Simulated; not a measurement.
Level of theory: DFT PBE, scalar-relativistic, plane waves, PAW. All cells share a 420 eV cutoff and Γ-centred k meshes spaced at most about 0.3 Å⁻¹ (about 0.25 or finer for metals, 2π included). No spin polarisation.

Each guess is relaxed in cell and atoms at zero pressure, on a coarse mesh first where it starts far from rest and then on a converged one. The steps can't lower the symmetry of the start, but it can rise. Energies are static (0 K, no zero-point motion).

Two unrelaxed guesses for Zr4F:

Guess 1.

```
Zr F
1.0
    -2.92049    2.92049    2.92049
     2.92049   -2.92049    2.92049
     2.92049    2.92049   -2.92049
Zr F
4 1
Cartesian
  1.0210 1.0210 1.0210
  -1.8995 1.8995 1.8995
  1.8995 1.8995 -1.8995
  1.8995 -1.8995 1.8995
  0.0000 0.0000 0.0000
```

Guess 2.

```
Zr F
1.0
    -2.73087    2.73087    3.16027
     2.73087   -2.73087    3.16027
     2.73087    2.73087   -3.16027
Zr F
4 1
Direct
  0.26171 0.26171 0.52342
  0.73829 0.73829 0.47658
  0.26171 0.73829 0.00000
  0.73829 0.26171 0.00000
  0.50000 0.50000 0.00000
```

**Question.** Do they relax into the same structure? If not, which is lower?

**Answer.** No. Guess 2 ends lower, by 94 meV/atom. Guess 1: I-43m at 19.9 Å³/atom → I-43m at 22.1 Å³/atom; Guess 2: I4/mmm at 18.9 Å³/atom → I4/mmm at 22.5 Å³/atom. Counting Zr atoms around F (those within 1.25 times the shortest such distance or 1.15 times the sum of covalent radii, 1.27 where that leaves under three), the end of guess 1 and the end of guess 2 both have F 4. End of guess 1. Conventional cell: a = 6.048 Å. Zr has 1 F at 2.26 Å, 1 F at 2.98 Å, 6 Zr at 3.08 Å and 3 Zr at 3.68 Å; F is surrounded by 4 Zr at 2.26 Å. End of guess 2. Conventional cell: a = 6.172 Å, c = 5.915 Å. Zr is surrounded by 1 F at 2.22 Å and 6 Zr at 2.96–3.14 Å; F has 4 Zr at 2.22 Å.

Ends held by symmetry can be saddle points. Even the lowest of the cells shown lies +0.08 eV/atom against the elements. A magnetic state wasn't ruled out in cells without spin, among them I4/mmm, I-43m. Some candidate types were left out of the draw beforehand, so a known form may be missing.
